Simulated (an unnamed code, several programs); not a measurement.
Zincblende AgF, relaxed with PBE in the unnamed code (plane waves, PAW): space group F-43m (No. 216), cubic; a = 5.467 Å in the conventional setting, 20.42 Å³ an atom. Ag is surrounded by 4 F at 2.37 Å; F is surrounded by 4 Ag at 2.37 Å. The cell was then scaled with its shape and fractional coordinates held. These are computed values for a spin-unpolarised cell that may be hypothetical; none is a measurement.

```
V (Å³/atom)  E (meV/atom)
     19.198         10.37
     20.423          0.00
     21.036          2.01
     21.649          7.85
```

Question: Pass a cubic E = c₀ + c₁u + c₂u² + c₃u³, with u = V − 20.576 Å³, through these points.

Answer: c₀ = 0.10, c₁ = +1.578, c₂ = 5.824, c₃ = -0.5277 (meV and Å³).

Question: Where is the minimum, and what bulk modulus follows?

Answer: dE/du = 0 at u = -0.133, so V₀ = 20.44 Å³. B = V₀ d²E/dV² = 20.44 × (2c₂ + 6c₃u) = 20.44 × 12.070 = 247 meV/Å³, and 1 meV/Å³ is 0.16022 GPa: 40 GPa. A third-order Birch-Murnaghan fit to all five points gives 20.43 Å³ and 39 GPa.

Question: Predict the energy and the pressure at the withheld volume, 19.811 Å³.

Answer: With u = -0.765: E ≈ 2.54 meV and P = −dE/dV ≈ +1.32 GPa. The run gives 2.43 meV and, from its stress, +1.30 GPa.

Time and hardware: 5 of the runs behind this (PBE single point; inputs of 2 atoms) needed 0.67 to 0.69 s of wall time each (median 0.68 s), on 2 threads of Arm Neoverse V1. Launch command: `dft run input.yaml --threads 2 --pin off --max-ram 2764MiB --backend cpu --events-out ev --progress --plain --runs-dir out`. The hosts were shared with other jobs. The unnamed code was a development build.
